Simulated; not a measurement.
# EuPd2As2 (I4/mmm): equation of state

An exercise on one series of results from a longer session: the logs are not shown, and one member is left open.

Program: an electronic-structure code. Level of theory: DFT PBE+U (U_eff = 6 eV on Eu 4f), scalar-relativistic, plane waves, PAW. These are calculated values, not measurements.

These runs use a low cutoff (300 eV) and a coarse mesh on purpose, to show what cheap settings give: their numbers aren't properties of the material.

## The starting structure

It takes space group I4/mmm (No. 139, tetragonal). Conventional cell: a = 4.438 Å, b = 4.438 Å, c = 10.277 Å, α = 90.00°, β = 90.00°, γ = 90.00°. Eu (site symmetry 4/mmm) has 10 As at 3.39 to 3.85 Å and 8 Pd at 3.39 to 3.40 Å as nearest neighbours. Pd (site symmetry -4m2) has 4 As at 2.56 Å as nearest neighbours. Around As (site symmetry 4mm) lie 4 Pd at 2.56 Å and 1 As at 2.58 Å and 4 Eu at 3.39 Å.

Coordinates:

```
CELL_PARAMETERS angstrom
2.21842 2.21881 -5.13834
2.21842 -2.21881 -5.13834
-8.87653 0.00000 -0.00120
ATOMIC_POSITIONS crystal
Eu 0.00000 0.00000 0.00000
Pd 0.25000 0.25000 0.87504
Pd 0.75000 0.75000 0.62495
As 0.62533 0.62533 0.81269
As 0.37467 0.37467 0.68731
Eu 0.00000 0.00000 0.50000
Pd 0.25000 0.25000 0.37505
Pd 0.75000 0.75000 0.12496
As 0.62533 0.62533 0.31269
As 0.37467 0.37467 0.18731
```

An earlier run at PBE+U (U_eff = 6 eV on Eu 4f) left this cell at 20.241 Å³/atom and 0.01 GPa (4×4×2 mesh). The large moments point both ways and cancel.

Volume factors to run: 0.980, 1.020, 0.960, 1.040.

Set-up of the first run:

input.yaml

```yaml
crystal:
  lattice:
    - [2.2035265502, 2.2039210266, -5.1038494871]
    - [2.2035265502, -2.2039210266, -5.1038494871]
    - [-8.8169506565, 0.0, -0.0011933322]
  atoms:
    - { symbol: Eu, position: [0.0, 0.0, 0.0], spin: 7.64 }
    - { symbol: Pd, position: [0.2499955356, -0.7500044644, -0.1249552041] }
    - { symbol: Pd, position: [-0.2499971273, -0.2499971273, -0.3750450403] }
    - { symbol: As, position: [-0.374667776, -0.374667776, -0.1873116504] }
    - { symbol: As, position: [-0.6253323927, -0.6253323927, -0.3126877059] }
    - { symbol: Eu, position: [0.0, 0.0, 0.5], spin: -7.64 }
    - { symbol: Pd, position: [0.2499971273, -0.7500028727, 0.3750450403] }
    - { symbol: Pd, position: [-0.2499955356, -0.2499955356, 0.1249552041] }
    - { symbol: As, position: [-0.3746676073, -0.3746676073, 0.3126877059] }
    - { symbol: As, position: [-0.625332224, -0.625332224, 0.1873116504] }
basis:
  ecutwfc: 300
  ecutrho_ratio: 4
kpoints:
  mp_grid: { grid: [4, 4, 2] }
hamiltonian:
  xc: pbe
  hubbard:
    sites:
      - { species: Eu, l: f, u_eff: 6.0, starting_ns: start.occupation_matrices }
    ns_hold: { iters: 6 }
scf:
  occupations: { method: gaussian, width: 0.05 }
  lower_state_search: "off"
output:
  forces: true
  stress: true
  eigenvalues: true
  populations: true
magnetization:
  spin_polarized: true
relax:
  f_tol: 0.01
  max_steps: 40
  cell: { stress_tol: 0.1, fix: [volume] }
```

The open shells start from the occupation matrices of the run at the neighbouring geometry (file start.occupation_matrices).

The run is started by

```sh
$ dft run input.yaml --threads 4 --pin off --max-ram 10240MiB --backend cpu --events-out ev --progress --plain --runs-dir out
```

Among the steps run: Volume × 0.980; Volume × 1.020; Volume × 0.960; Volume × 1.040.

One table of the session follows, with a row left open; its other results are not shown here.

It belongs to the step «The fit». 

```
volume (Å³/atom)  energy (meV/atom)  pressure (GPa)
          19.432               5.44            3.71
          19.837                  ?               ?
          20.241               0.00            0.01
          20.646               0.11           -1.65
          21.051               7.01           -3.03
```

**Question.** Estimate the row for volume (Å³/atom) = 19.837.

Worked estimate for «energy (meV/atom)». A straight line through the neighbours (19.432, 5.44) and (20.241, 0.00) gives 5.44 + (0.00 − 5.44) × (19.837 − 19.432) / (20.241 − 19.432) = 2.72; a parabola fitted to 3 rows on both sides gives 1.77.

The run gave: energy (meV/atom): 1.89; pressure (GPa): 1.82. In «energy (meV/atom)» the line misses by +0.83 and the parabola by -0.12.

Limits of these values: Warnings in the runs' records: cutoff below recommended, filled band counts differ across k points, anti translation declined, stability check not made.

Timing: 5 of the runs behind this (inputs of 10 atoms) needed 51 to 78 s of wall time each (median 75 s), on 4 threads of Arm Neoverse V1. The hosts were shared, and the program was a development build.
